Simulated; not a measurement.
# Structure types of PW compared at 180 GPa

Structure types of PW are relaxed in primitive cells with their symmetry kept at 180 GPa, on PAW files; LAPW relaxes the small cells further and takes the PAW cell for the others (marked *). The enthalpy is E + pV at zero temperature, without zero-point motion. Only the types listed were tried, and differences under about 5 meV/atom are mesh noise. The real phase may be another.

All numbers are PBE results (scalar-relativistic) from the program, with Fermi–Dirac smearing of 0.08 eV, no spin polarisation. Methods: LAPW: all electrons, basis error target 0.5 meV/atom; PAW: frozen-core files, cutoff 420 eV.

k meshes: rocksalt 15×15×15, CsCl 15×15×15, zincblende 13×13×13, NiAs 12×12×7, wurtzite 10×10×6.

Spin–orbit coupling is left out, which matters for the heavy atoms.

Q: Which type is lowest in enthalpy, and by how much?

A: CsCl, 455 meV/atom below distorted NiAs. The whole table:

| start type | ends as | a, b, c (Å) | V (Å³/atom) | H − H(lowest), LAPW (meV/atom) | same, PAW |
| --- | --- | --- | --- | --- | --- |
| rocksalt | rocksalt, Fm-3m | 4.366, 4.366, 4.366 | 10.40 | 1559.4 | 1564.1 |
| CsCl | CsCl, Pm-3m | 2.693, 2.693, 2.693 | 9.76 | 0.0 | 0.0 |
| zincblende | zincblende, F-43m | 4.614, 4.614, 4.614 | 12.28 | 4777.6 | 4795.2 |
| NiAs* | distorted NiAs, P6_3/mmc | 2.749, 2.749, 6.230 | 10.20 | 454.7 | 458.8 |
| wurtzite* | distorted wurtzite, P6_3mc | 2.483, 2.483, 7.845 | 10.47 | 1567.6 | 1570.4 |

Time and hardware: 10 timed runs behind this (inputs of 2 to 4 atoms) took 6 s to 2.1 min of wall time each (median 53 s), on 2 threads of Arm Neoverse V1. Launch command: `dft run input.yaml --threads 2 --pin off --max-ram 5120MiB --backend cpu --events-out ev --progress --plain --runs-dir out`. The hosts were shared, and the program was a development build.
